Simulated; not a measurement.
Gaps and volumes of ordered Hg(Se,Te) (zincblende)

Small ordered supercells, each relaxed with r2SCAN; x is the share of Te. They stand for particular orderings, not for the random alloy. All cells are non-magnetic, without nuclear motion, and some may be hypothetical.

Hg2TeSe (R3m, 4 atoms):
```
CELL_PARAMETERS angstrom
2.25837 1.30387 7.36234
-2.25837 1.30387 7.36234
0.00000 -2.60774 7.36234
ATOMIC_POSITIONS crystal
Se 0.99952 0.99952 0.99952
Te 0.50081 0.50081 0.50081
Hg 0.62938 0.62938 0.62938
Hg 0.12029 0.12029 0.12029
```

Hg2TeSe (P-4m2, 4 atoms):
```
CELL_PARAMETERS angstrom
4.52172 0.00000 0.00000
0.00000 4.52172 0.00000
0.00000 0.00000 6.35617
ATOMIC_POSITIONS crystal
Se 0.00000 0.00000 0.00000
Hg 0.00000 0.50000 0.76546
Te 0.50000 0.50000 0.50000
Hg 0.50000 0.00000 0.23454
```

The end members (d direct, i indirect):
```json
{"cell": "HgSe (zincblende)", "x": "0", "volume (Å³/atom)": "29.58", "gap, PBE (eV)": "0", "gap, r2SCAN (eV)": "0", "gap, PBE+SOC (eV)": "0"}
{"cell": "HgTe (zincblende)", "x": "1", "volume (Å³/atom)": "35.58", "gap, PBE (eV)": "0", "gap, r2SCAN (eV)": "0", "gap, PBE+SOC (eV)": "0"}
```

**Question.** Estimate the gaps of Hg2TeSe (P-4m2, 4 atoms), x = 0.500, and set its volume against the straight line.

**Answer.** 32.49 Å³ an atom (-0.3 % from the straight line); PBE 0, r2SCAN 0, PBE+SOC 0.05 d (Γ) eV.

**Question.** Estimate the gaps of Hg2TeSe (R3m, 4 atoms), x = 0.500, and set its volume against the straight line.

**Answer.** 32.52 Å³ an atom (-0.2 % from the straight line); PBE none (overlap 0.02), r2SCAN none (overlap 0.01), PBE+SOC 0 eV.

Only the levels marked +SOC include spin-orbit coupling.

Gaps or overlaps of about a tenth of an eV are at the limit of these meshes: between the points read a gap can be smaller or closed.

Run times: 20 timed runs behind this (inputs of 2 to 4 atoms) needed 2.2 to 93 s of wall time each (median 15 s), on 2 to 4 threads of Arm Neoverse V1 or Intel Xeon Platinum 8259CL (Skylake/Cascade Lake), where recorded. For example: PBE band structure (4 runs), 2.2 to 20 s each; r2SCAN single point (4 runs), 3.4 to 23 s each; PBE relaxation (4 runs), 6.5 to 60 s each; r2SCAN relaxation (4 runs), 9.7 to 93 s each. The times give a sense of scale, and aren't a controlled comparison. Some hosts were shared, and the program was a development build.
